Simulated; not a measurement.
Level of theory: DFT PBE, scalar-relativistic, plane waves, PAW. Settings: cutoff 420 eV, Γ-centred meshes spaced at most about 0.3 Å⁻¹, and about 0.25 Å⁻¹ or finer for metals (2π included), Gaussian smearing. No spin polarisation.

Temperature and zero-point effects are left out.

Problem. Order these relaxed structures of Zr₃B by energy, lowest first, with the energy over the lowest of them.
1.

Space group P6/mmm (No. 191). a = 4.540 Å, b = 4.540 Å, c = 4.530 Å, α = 90.00°, β = 90.00°, γ = 120.00°
| atom | site | symmetry | x | y | z |
| --- | --- | --- | --- | --- | --- |
| Zr | 1b | 6/mmm | 0.0000 | 0.0000 | 0.5000 |
| Zr | 2c | -6m2 | 0.3333 | 0.6667 | 0.0000 |
| B | 1a | 6/mmm | 0.0000 | 0.0000 | 0.0000 |

2.

Space group Pm-3m (No. 221). a = 4.153 Å, b = 4.153 Å, c = 4.153 Å, α = 90.00°, β = 90.00°, γ = 90.00°
| atom | site | symmetry | x | y | z |
| --- | --- | --- | --- | --- | --- |
| Zr | 3c | 4/mm.m | 0.0000 | 0.5000 | 0.5000 |
| B | 1a | m-3m | 0.0000 | 0.0000 | 0.0000 |

3.

Space group Pm-3n (No. 223). a = 5.271 Å, b = 5.271 Å, c = 5.271 Å, α = 90.00°, β = 90.00°, γ = 90.00°
```
atom  site  symmetry       x       y       z
  Zr    6c     -4m.2  0.2500  0.0000  0.5000
   B    2a      m-3. 0.0000  0.0000  0.0000
```

4.

Space group Im-3m (No. 229). a = 5.403 Å, b = 5.403 Å, c = 5.403 Å, α = 90.00°, β = 90.00°, γ = 90.00°
| atom | site | symmetry | x | y | z |
| --- | --- | --- | --- | --- | --- |
| Zr | 6b | 4/mm.m | 0.5000 | 0.0000 | 0.0000 |
| B | 2a | m-3m | 0.0000 | 0.0000 | 0.0000 |

Solution. 2 (0 meV/atom), 3 (38 meV/atom), 1 (51 meV/atom), 4 (614 meV/atom). Forms: cell 2 Cu3Au (L1_2) type, Pm-3m; cell 3 A15 type, Pm-3n; cell 1 Li3N type, P6/mmm; cell 4 Im-3m. Counting Zr atoms around B (those within 1.25 times the shortest such distance or 1.15 times the sum of covalent radii; a plus sign parts nearer from farther groups): cell 2 has B 12; cell 3 has B 12; cell 1 has B 2+6; cell 4 has B 6. All come from invented guesses. The lowest form computed isn't among them: it has the anti-AlF3 type, space group R-3c (No. 167), 20.0 Å³/atom and lies 0.38 eV/atom below the best shown. Even the lowest of the cells shown lies +0.21 eV/atom against the elements.

For metals, differences of a few meV/atom aren't resolved. Cells relaxed within their symmetry can be saddle points. Some types were kept out of the candidates beforehand, so the set may lack a known form.
